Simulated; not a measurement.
# Course of a relaxation: TiAl2C2

A trial structure of TiAl2C2 was built thus: random cell by space group and Wyckoff sites (P-6m2, No. 187). The dimensions are guesses.

```xyz
5
Lattice="4.0247 0.0000 0.0000 -2.0123 3.4855 0.0000 0.0000 0.0000 5.5405" Properties=species:S:1:pos:R:3 pbc="T T T"
Ti    2.0123    1.1618    0.0000
Al    0.0000    0.0000    1.5635
Al    0.0000    0.0000    3.9770
C     0.0000    0.0000    0.0000
C     0.0000    2.3236    2.7702
```

Level of theory: DFT PBE, scalar-relativistic, plane waves, PAW. Cutoff 420 eV, Gaussian smearing, Γ-centred meshes. Cell and atoms relax first on a coarse mesh and then on a finer one. In between, the cell is made exact in the group found at 0.06 Å. In metals the finer mesh still leaves noise of several meV/atom or more. The steps can't lower the symmetry of their start. No spin polarisation in the relaxation; trial moments died out in a coarse test.

Steps on the 6×6×4 mesh (5 atoms, 11 steps). The free energy counts from the last step; the plane-wave basis is renewed at times, which shifts energy and pressure.

```csv
step,ΔF (meV/atom),V (Å³/atom),P (GPa),largest force component (eV/Å)
1,1324.8,15.54,12.73,12.503
2,684.9,14.53,4.54,6.149
3,287.1,13.56,1.49,2.427
4,88.8,12.62,5.83,1.605
5,18.9,12.86,1.19,0.291
6,24.5,13.18,-2.62,1.272
7,10.8,12.86,0.93,0.133
8,10.0,12.95,-0.02,0.013
9,0.7,12.95,0.66,0.027
10,0.1,13.02,0.08,0.025
11,0.0,13.02,0.09,0.025
```

The relaxed structure, after a last relaxation on the converged mesh:

```
CELL_PARAMETERS angstrom
3.36097 0.00000 0.00000
-1.68049 2.91069 0.00000
0.00000 0.00000 6.65795
ATOMIC_POSITIONS crystal
Ti 0.66667 0.33333 0.00000
Al 0.00000 0.00000 0.32316
Al 0.00000 0.00000 0.67684
C 0.00000 0.00000 0.00000
C 0.33333 0.66667 0.50000
```

The symmetry stays P-6m2 (No. 187). The volume per atom shrinks by 16.2 %, from 15.5 to 13.0 Å³. The shortest distance goes from 1.56 Å (Al–C) to 1.94 Å (Ti–C). The ratio c/a of the conventional cell changes by a factor of 1.44. The energy falls by about 1.3 eV/atom (the start's value is from the coarse mesh). Ti has 3 C at 1.94 Å and 6 Al at 2.90 Å; Al is surrounded by 4 C at 2.15–2.27 Å, 1 Al at 2.35 Å and 3 Ti at 2.90 Å; around C on its first site lie 3 Ti at 1.94 Å and 2 Al at 2.15 Å; 1 more site not described.

```
Volume per atom                            : 13.03 Å³
Density                                    : 3.21 g/cm³
Energy over the elements                   : +0.36 eV/atom
Gap on the 12×12×6 mesh of the 5-atom cell : 0 eV (a metal)
```

The zero of energy is the elements' standard structures at the same level; no fitted shifts are applied.

The last run used Gaussian smearing of 0.10 eV. The reference form of C is held partly by dispersion forces, which this level lacks. A structure relaxed within its symmetry needn't be a true minimum. In all, the 3 runs took 71 s on 1 thread of Arm Neoverse V1, with other jobs on the host. Another cell of TiAl2C2 relaxed alike, in P2_1/m, lies 0.51 eV/atom lower, so this cell isn't the stable form at this level.
